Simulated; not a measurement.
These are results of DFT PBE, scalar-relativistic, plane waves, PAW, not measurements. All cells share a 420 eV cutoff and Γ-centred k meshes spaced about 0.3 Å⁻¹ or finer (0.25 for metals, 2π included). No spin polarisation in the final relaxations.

These are static total energies at zero pressure. All come from trial cells, and lower structures may exist.

Task: Which of these relaxed structures of Na2Ta2AlSi is the lowest in energy?
A.

Space group P4mm (No. 99). a = 3.635 Å, b = 3.635 Å, c = 8.379 Å, α = 90.00°, β = 90.00°, γ = 90.00°
```tsv
atom	site	symmetry	x	y	z
Na	2c	2mm.	0.5000	0.0000	0.9913
Ta	1b	4mm	0.5000	0.5000	0.6062
Ta	1a	4mm	0.0000	0.0000	0.4103
Al	1b	4mm	0.5000	0.5000	0.2846
Si	1a	4mm	0.0000	0.0000	0.7163
```

B.

Space group P-3m1 (No. 164). a = 4.486 Å, b = 4.486 Å, c = 6.965 Å, α = 90.00°, β = 90.00°, γ = 120.00°
| atom | site | symmetry | x | y | z |
| --- | --- | --- | --- | --- | --- |
| Na | 2d | 3m. | 0.3333 | 0.6667 | 0.8490 |
| Ta | 2d | 3m. | 0.3333 | 0.6667 | 0.4069 |
| Al | 1a | -3m. | 0.0000 | 0.0000 | 0.0000 |
| Si | 1b | -3m. | 0.0000 | 0.0000 | 0.5000 |

C.

Space group P-4m2 (No. 115). a = 3.539 Å, b = 3.539 Å, c = 11.318 Å, α = 90.00°, β = 90.00°, γ = 90.00°
```
atom  site  symmetry       x       y       z
  Na    2g      2mm. 0.5000  0.0000  0.7554
  Ta    2g      2mm. 0.5000  0.0000  0.4563
  Al    1b      -4m2  0.5000  0.5000  0.0000
  Si    1a      -4m2  0.0000  0.0000  0.0000
```

Result: A. It has space group P4mm (No. 99); the next, B, with space group P-3m1 (No. 164), lies 0.37 eV/atom higher. Counting Al, Na or Ta atoms around Si (for each partner element, those within 1.25 times its shortest distance or 1.15 times the sum of covalent radii, where it is the nearest in units of that sum or under 1.3; a plus sign parts groups by distance over the sum of covalent radii), the lowest has Si 9 and the next has Si 6+6. Even the lowest lies +0.20 eV/atom against the elements.

Spin–orbit coupling, which can matter for Ta, is left out. A magnetic state wasn't ruled out in cells without spin, among them P4mm, P-3m1, P-4m2. The P4mm cell has imaginary phonons, to 39i cm⁻¹ on its k mesh, which in a cell without a gap can be an artefact. Without a clear test, and held by symmetry: P-3m1 and P-4m2.

Some structure types and database cells were kept out of the candidates from the start, so a known form may be missing.

Timing: 6 of the runs behind this (PBE cell relaxation; inputs of 6 atoms) took 18 s to 2.3 min of wall time each (median 83 s), on one thread of Arm Neoverse V2. Launch command: `dft run input.yaml --threads 1 --pin off --max-ram 2560MiB --backend cpu --events-out ev --progress --plain --runs-dir out`. The hosts were shared with other jobs. The program was a development build.
